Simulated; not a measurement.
Method: DFT PBE, scalar-relativistic, plane waves, PAW. All cells share a 420 eV cutoff and Γ-centred k meshes spaced about 0.3 Å⁻¹ or finer (0.25 for metals, 2π included). No spin polarisation in the final relaxations.

All energies are static (0 K, no zero-point motion). All come from trial cells, and lower structures may exist.

Problem. These unrelaxed guesses for InBiO2 are each relaxed within their symmetry. Order them by the energy at which they end, lowest first.
A.

```xyz
4
Lattice="3.4146 0.0000 0.0000 -1.7073 2.9571 0.0000 0.0000 0.0000 6.6533" Properties=species:S:1:pos:R:3 pbc="T T T"
In    0.0000    0.0000    0.0551
Bi    0.0000    1.9714    3.6142
O     0.0000    1.9714    1.2555
O     1.7073    0.9857    5.3546
```

B.

```xyz
8
Lattice="3.2933 0.0000 0.0000 -1.6467 2.8521 0.0000 0.0000 0.0000 14.1397" Properties=species:S:1:pos:R:3 pbc="T T T"
In    0.0000    0.0000    0.0000
In    0.0000    0.0000    7.0698
Bi    1.6467    0.9507   10.6048
Bi    0.0000    1.9014    3.5349
O     1.6467    0.9507    8.1734
O     0.0000    1.9014    5.9663
O     1.6467    0.9507   13.0361
O     0.0000    1.9014    1.1035
```

C.

```xyz
4
Lattice="3.9000 0.0000 0.0000 0.0000 3.9000 0.0000 0.0000 0.0000 4.7000" Properties=species:S:1:pos:R:3 pbc="T T T"
In    1.9500    1.9500    3.3840
Bi    0.0000    0.0000    1.0340
O     0.0000    1.9500    0.0000
O     1.9500    0.0000    0.0000
```

Solution. B (ends in P6_3/mmc, 0 meV/atom), A (ends in P3m1, 59 meV/atom), C (ends in P4mm, 149 meV/atom).

Weakly bound directions are ill-defined at this level, which has no dispersion term (P3m1, P4mm), and this can change margins and order among such cells. These runs have no spin–orbit coupling, which can matter for Bi. With atoms moved at random, P3m1 (by 58 meV/atom) fell into a lower structure. Without a clear test, and held by symmetry: P6_3/mmc and P4mm. Some types were kept out of the candidates beforehand, so the set may lack a known form.

Cost: 6 of the runs behind this (PBE cell relaxation; inputs of 4 to 8 atoms) took 4.6 to 72 s of wall time each (median 33 s), on one thread of Intel Xeon 6975P-C (Granite Rapids). Launch command: `dft run input.yaml --threads 1 --pin off --max-ram 2560MiB --backend cpu --events-out ev --progress --plain --runs-dir out`. The hosts were shared with other jobs. The program was a development build.
